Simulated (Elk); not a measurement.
# CuO (P-6m2) in Elk: single point with PBE

Aim: the single point of CuO with PBE.

Everything below comes from runs of Elk 11.2.3 (patched build). Logs are shortened: lines on timing, memory, paths and dates and some standing lists are left out, and cuts for length are marked.

### Step 1. The crystal as given

The structure is hexagonal, space group P-6m2 (No. 187). The conventional cell has a = 2.836 Å, b = 2.836 Å, c = 2.768 Å, α = 90.00°, β = 90.00°, γ = 120.00°. Cu (site symmetry -6m2) is surrounded by 6 O at 2.14 Å. Around O (site symmetry -6m2) lie 6 Cu at 2.14 Å.

Measurements of this composition are mostly on another form, of space group No. 15.

### Step 2. Single point, PBE

Input file elk.in:

```
tasks
  0

xctype
  20

rgkmax
  8.0

gmaxvr
  14.0

lmaxapw
  9

lmaxo
  8

nrmtscf
  1.5

nempty
  8

epspot
  1e-06

epsengy
  1e-05

maxscl
  120

stype
  3

swidth
  0.001837466

tforce
  .true.

sppath
  './'

avec
  5.35987765830 0.00000000000 0.00000000000
  -2.67993881970 4.64179021581 0.00000000000
  0.00000000000 0.00000000000 5.23097503628

atoms
  2
  'Cu.in'
  1
  0.0000000000 0.0000000000 0.0000000000   0.000 0.000 0.000
  'O.in'
  1
  0.6666666667 0.3333333333 0.5000000000   0.000 0.000 0.000

ngridk
  11 11 10
```

Input file Cu.in:

```
 'Cu'                                       : spsymb
 'copper'                                   : spname
  -29.0000                                  : spzn
   115837.2717                              : spmass
  0.371391E-06    2.1600    42.9740    500    : rminsp, rmt, rmaxsp, nrmt
  10                                        : nstsp
   1   0   1   2.00000  T                   : nsp, lsp, ksp, occsp, spcore
   2   0   1   2.00000  T
   2   1   1   2.00000  T
   2   1   2   4.00000  T
   3   0   1   2.00000  T
   3   1   1   2.00000  F
   3   1   2   4.00000  F
   3   2   2   4.00000  F
   3   2   3   6.00000  F
   4   0   1   1.00000  F
   1                                        : apword
    0.1500   0  F                           : apwe0, apwdm, apwve
   0                                        : nlx
   5                                        : nlorb
   0   2                                    : lorbl, lorbord
    0.1500   0  F                           : lorbe0, lorbdm, lorbve
    0.1500   1  F
   1   2                                    : lorbl, lorbord
    0.1500   0  F                           : lorbe0, lorbdm, lorbve
    0.1500   1  F
   2   2                                    : lorbl, lorbord
    0.1500   0  F                           : lorbe0, lorbdm, lorbve
    0.1500   1  F
   1   2                                    : lorbl, lorbord
    0.1500   0  F                           : lorbe0, lorbdm, lorbve
   -2.6152   0  T
   2   2                                    : lorbl, lorbord
    0.1500   0  F                           : lorbe0, lorbdm, lorbve
   -0.1918   0  T
```

Input file O.in:

```
 'O'                                        : spsymb
 'oxygen'                                   : spname
  -8.00000                                  : spzn
   29165.12205                              : spmass
  0.707107E-06    1.6200    30.4661    300    : rminsp, rmt, rmaxsp, nrmt
   4                                        : nstsp
   1   0   1   2.00000  T                   : nsp, lsp, ksp, occsp, spcore
   2   0   1   2.00000  F
   2   1   1   2.00000  F
   2   1   2   2.00000  F
   1                                        : apword
    0.1500   0  F                           : apwe0, apwdm, apwve
   0                                        : nlx
   3                                        : nlorb
   0   2                                    : lorbl, lorbord
    0.1500   0  F                           : lorbe0, lorbdm, lorbve
    0.1500   1  F
   1   2                                    : lorbl, lorbord
    0.1500   0  F                           : lorbe0, lorbdm, lorbve
    0.1500   1  F
   0   2                                    : lorbl, lorbord
    0.1500   0  F                           : lorbe0, lorbdm, lorbve
   -0.8727   0  T
```

Potentials or basis: APW+lo.

The run is started by

```
$ OMP_NUM_THREADS=4 elk
```

INFO.OUT:

```text
┌─────────────────────────┐
│ Elk code version 11.2.3 │
└─────────────────────────┘

All units are atomic (Hartree, Bohr, etc.)

┌─────────────────────────────────────────────────┐
│ Ground-state run starting from atomic densities │
└─────────────────────────────────────────────────┘

Lattice vectors :
   5.359877658       0.000000000       0.000000000
  -2.679938820       4.641790216       0.000000000
   0.000000000       0.000000000       5.230975036

Reciprocal lattice vectors :
   1.172262822      0.6768062529      -0.000000000
   0.000000000       1.353612510       0.000000000
   0.000000000      -0.000000000       1.201149932

Unit cell volume      :    130.1436651
Brillouin zone volume :    1.905972245

Muffin-tin inner radius fraction :   0.1000000000E-01

Nuclei treated as point charges

Species : 1 (Cu)
 parameters loaded from : Cu.in
 name : copper
 nuclear charge    :   -29.00000000
 electronic charge :    29.00000000
 atomic mass :    115837.2717
 muffin-tin radius :    2.160000000
 number of radial points in muffin-tin :    749
 inner part over the whole radius :   0.9902155737E-02
 number on inner part of muffin-tin    :    533
 approximate nuclear radius :   0.7406004541E-04
 number of mesh points to nuclear radius :    268
 atomic positions (lattice), magnetic fields (Cartesian) :
  1 :   0.00000000  0.00000000  0.00000000    0.00000000  0.00000000  0.00000000

Species : 2 (O)
 parameters loaded from : O.in
 name : oxygen
 nuclear charge    :   -8.000000000
 electronic charge :    8.000000000
 atomic mass :    29165.12205
 muffin-tin radius :    1.620000000
 number of radial points in muffin-tin :    449
 inner part over the whole radius :   0.9697086216E-02
 number on inner part of muffin-tin    :    311
 approximate nuclear radius :   0.5115538663E-04
 number of mesh points to nuclear radius :    141
 atomic positions (lattice), magnetic fields (Cartesian) :
  1 :   0.66666667  0.33333333  0.50000000    0.00000000  0.00000000  0.00000000

Total number of atoms per unit cell :    2
Total muffin-tin volume :    60.02211313
 ratio of muffin-tin to unit cell volume :   0.4611988843

Spin treatment :
 spin-unpolarised

Number of Bravais lattice symmetries :   24
Number of crystal symmetries         :   12
Crystal has no inversion symmetry
Complex Hermitian eigensolver will be used

[... 92 lines left out ...]
  species : 2 (O)
   atom 1                    :    7.770976429     ( -0.8481823941E-06)
 total in muffin-tins        :    34.60271500
 total calculated charge     :    36.99900905
 total charge                :    37.00000000
 error                       :   0.9909455775E-03

┌─────────────────┐
│ Loop number : 2 │
└─────────────────┘

Energies :
 Fermi                       :     0.16586790423996
 sum of occupied eigenvalues :     -987.39834343851
 electron kinetic            :      1750.9560819224
 core electron kinetic       :      1557.0842696863
 Coulomb                     :     -3405.7897442738
 Coulomb potential           :     -2652.4380372071
 nuclear-nuclear             :     -287.77558898102
 electron-nuclear            :     -3592.4099774814
 Madelung                    :     -2079.5707256702
 xc potential                :     -85.916388153794
 exchange                    :     -73.928862750979
 correlation                 :     -1.6611970953148
 electron entropic           :    -0.13235868751370E-02
 total energy                :     -1730.4250457846
[... 9 lines left out ...]
Charges :
 core                        :    14.00000000
 valence                     :    23.00000000
 interstitial                :    2.389521965
 muffin-tins (core leakage)
  species : 1 (Cu)
   atom 1                    :    26.86395696     (  0.6517767614E-03)
  species : 2 (O)
   atom 1                    :    7.746521079     ( -0.8480364002E-06)
 total in muffin-tins        :    34.61047803
 total calculated charge     :    36.99901398
 total charge                :    37.00000000
 error                       :   0.9860166977E-03

RMS change in Kohn-Sham potential (target) :    1.080715102     (  0.1000000000E-05)
Absolute change in total energy (target)   :   0.2505656317     (  0.1000000000E-04)

[... 14 loops left out; their totals and residuals stand in TOTENERGY.OUT and RMSDVS.OUT ...]

┌──────────────────┐
│ Loop number : 17 │
└──────────────────┘

Energies :
 Fermi                       :     0.22429776795909
 sum of occupied eigenvalues :     -984.99901072618
 electron kinetic            :      1758.4003492838
 core electron kinetic       :      1556.9912522579
 Coulomb                     :     -3412.5040276992
 Coulomb potential           :     -2644.5731618376
 nuclear-nuclear             :     -287.77558898102
 electron-nuclear            :     -3613.6205443803
 Madelung                    :     -2090.2174467804
 xc potential                :     -98.826198172372
 exchange                    :     -74.454057276658
 correlation                 :     -1.6734490973602
 electron entropic           :    -0.87483109465463E-03
 total energy                :     -1730.2320596205
[... 9 lines left out ...]
Charges :
 core                        :    14.00000000
 valence                     :    23.00000000
 interstitial                :    2.316224847
 muffin-tins (core leakage)
  species : 1 (Cu)
   atom 1                    :    27.57393738     (  0.5928045484E-03)
  species : 2 (O)
   atom 1                    :    7.109837768     ( -0.8459523908E-06)
 total in muffin-tins        :    34.68377515
 total calculated charge     :    36.99910004
 total charge                :    37.00000000
 error                       :   0.8999641189E-03

RMS change in Kohn-Sham potential (target) :   0.9992236766E-06 (  0.1000000000E-05)
Absolute change in total energy (target)   :   0.6955908020E-05 (  0.1000000000E-04)

Convergence targets achieved

┌──────────────────┐
│ Loop number : 18 │
└──────────────────┘

Energies :
 Fermi                       :     0.22429776036666
 sum of occupied eigenvalues :     -984.99901189943
 electron kinetic            :      1758.4003523043
 core electron kinetic       :      1556.9912515752
 Coulomb                     :     -3412.5040311234
 Coulomb potential           :     -2644.5731591607
 nuclear-nuclear             :     -287.77558898102
 electron-nuclear            :     -3613.6205538431
 Madelung                    :     -2090.2174515430
 xc potential                :     -98.826205043109
 exchange                    :     -74.454057481327
 correlation                 :     -1.6734491090638
 electron entropic           :    -0.87483216565249E-03
 total energy                :     -1730.2320602416
[... 9 lines left out ...]
Charges :
 core                        :    14.00000000
 valence                     :    23.00000000
 interstitial                :    2.316224869
 muffin-tins (core leakage)
  species : 1 (Cu)
   atom 1                    :    27.57393771     (  0.5928045379E-03)
  species : 2 (O)
   atom 1                    :    7.109837420     ( -0.8459527754E-06)
 total in muffin-tins        :    34.68377513
 total calculated charge     :    36.99910004
 total charge                :    37.00000000
 error                       :   0.8999641108E-03

┌──────────────────────────────┐
│ Self-consistent loop stopped │
└──────────────────────────────┘

Warning : core states of species 1 leak from the muffin-tin :   0.5928045379E-03

Warning : forces by one radial function for each l from d on (see nxlo)

Wrote STATE.OUT

Warning : forces can be off the total's slope at a low rgkmax or by a GGA

Forces :
 species :    1 (Cu)
  atom :    1
   Hellmann-Feynman          :     0.00000000   -0.00000000    0.00000000
   IBS                       :    -0.00000000    0.00000000    0.00000000
   total force               :     0.00000000    0.00000000    0.00000000
   total magnitude           :     0.00000000
 species :    2 (O)
  atom :    1
   Hellmann-Feynman          :     0.00000000   -0.00000000    0.00000000
   IBS                       :    -0.00000000    0.00000000    0.00000000
   total force               :    -0.00000000   -0.00000000    0.00000000
   total magnitude           :     0.00000000
```

It took 14 s on 4 threads of Intel Xeon 6975P-C (Granite Rapids), shared host; peak memory 0.12 GiB.

What came out:

- Free energy: -47082.0129 eV
- Band gap on the k mesh: none (metal or under the smearing width)
- Density of states at the Fermi level: 3.09 states/eV per cell

Levels at points of the mesh, in eV from the Fermi level:
```
           k point  band 8  band 9  band 10  band 11  band 12  band 13  band 14  band 15  band 16
(0.00, 0.00, 0.00)   -2.63   -1.72    -1.72    -0.13    -0.13     1.05    15.29    16.78    16.78
(0.00, 0.00, 0.50)   -2.19   -2.19    -1.50    -0.19    -0.19     7.12     7.61    21.15    21.15
```

Caveat: with lmaxo under 10 this program's forces and energies of distorted or low-symmetry cells aren't converged; an odd number of electrons without spin polarisation forces a metal; a magnetic or distorted state may lie lower; the run has no spin polarisation; semilocal functionals often make such compounds metallic where correlation or magnetic order opens a gap, which also shifts bond lengths; some core charge leaks from the spheres. With open d or f shells a metallic result of PBE can be an artefact of self-interaction; +U or a hybrid may open a gap.

### Step 3. For comparison

An earlier run on the cell as given: functional PBE; potentials or basis APW+lo converged; rgkmax 10; k mesh 11 × 11 × 10; occupations fermi-dirac, width 0.05 eV; no spin polarisation.

- Band gap on the k mesh: none (metal or under the smearing width)
- Density of states at the Fermi level: 3.08 states/eV per cell
